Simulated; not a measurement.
Competing defect configurations in spinel ZnGa2O4, charge 0

Calculated with an electronic-structure code (density functional theory, PAW, plane waves); no spin–orbit coupling unless a column names it. Supercell Zn8Y2O32Ga14, charge 0, a = 8.340 Å, b = 8.340 Å, c = 8.340 Å, α = 90.00°, β = 90.00°, γ = 90.00°, the single k point (¼, ¼, ¼) without its symmetry partners. All starts hold the same atoms, so total energies compare directly. Each was relaxed with PBEsol in a fixed cell; other functionals are single points on PBEsol atoms.

Starts (places in fractions of the cell):
- start 1: Y started on a Ga site and Y started on a Ga site, 5.90 Å apart on the ideal sites at (0.500, 0.500, 0.500; 0.500, 0.000, 0.000)
- start 2: Y started on a Ga site and Y started on a Ga site, 2.95 Å apart on the ideal sites at (0.500, 0.500, 0.500; 0.250, 0.250, 0.500)
- start 3: Y started on a Ga site and Y started on a Ga site, 5.11 Å apart on the ideal sites at (0.500, 0.500, 0.500; 0.750, 0.250, 0.000)

Problem. Which start is likely to end lowest, and by about how much?

Solution. PBEsol: start 3, by 0.25 eV over the next; HSE06: start 3, by 0.32 eV over the next.

```csv
start,PBEsol energy above the lowest (eV),HSE06 energy above the lowest (eV),"moment (μB; PBEsol, HSE06)",nearest atoms at the end (Å)
start 1,0.48,0.53,0 (no spin),"O 2.17, O 2.17, O 2.17, O 2.17"
start 2,0.25,0.32,0 (no spin),"O 2.17, O 2.17, O 2.19, O 2.19"
start 3,0.00,0.00,0 (no spin),"O 2.19, O 2.19, O 2.20, O 2.20"
```

The functionals agree on the lowest. By HSE06 the Boltzmann weight of the second against the lowest is about 0.02 at 1000 K, before site counts and vibrations. By HSE06, against the pair started farthest apart (start 1), the nearest (start 2) lies 0.20 eV lower, and the lowest (start 3) binds by 0.53 eV; the far pair isn't yet free of its partner and images.

Nearest atoms count from the first placed atom, else from the first vacant site. Each end is a point of small forces, not tested as a minimum, and a lower structure may exist that no start reached.

Wall times with 56 atoms in the input: PBEsol relaxation (3 runs), 35 to 56 s each; HSE06 single point (3 runs), 3.8 to 6.4 min each. They ran on 7 threads of Arm Neoverse V2. Launch command: `dft run in.yaml --threads 7 --pin off --max-ram 13300MiB --runs-dir r --events-out ev --progress --plain`. Each time covers all that its run computed. The hosts were shared, and the program was a development build.
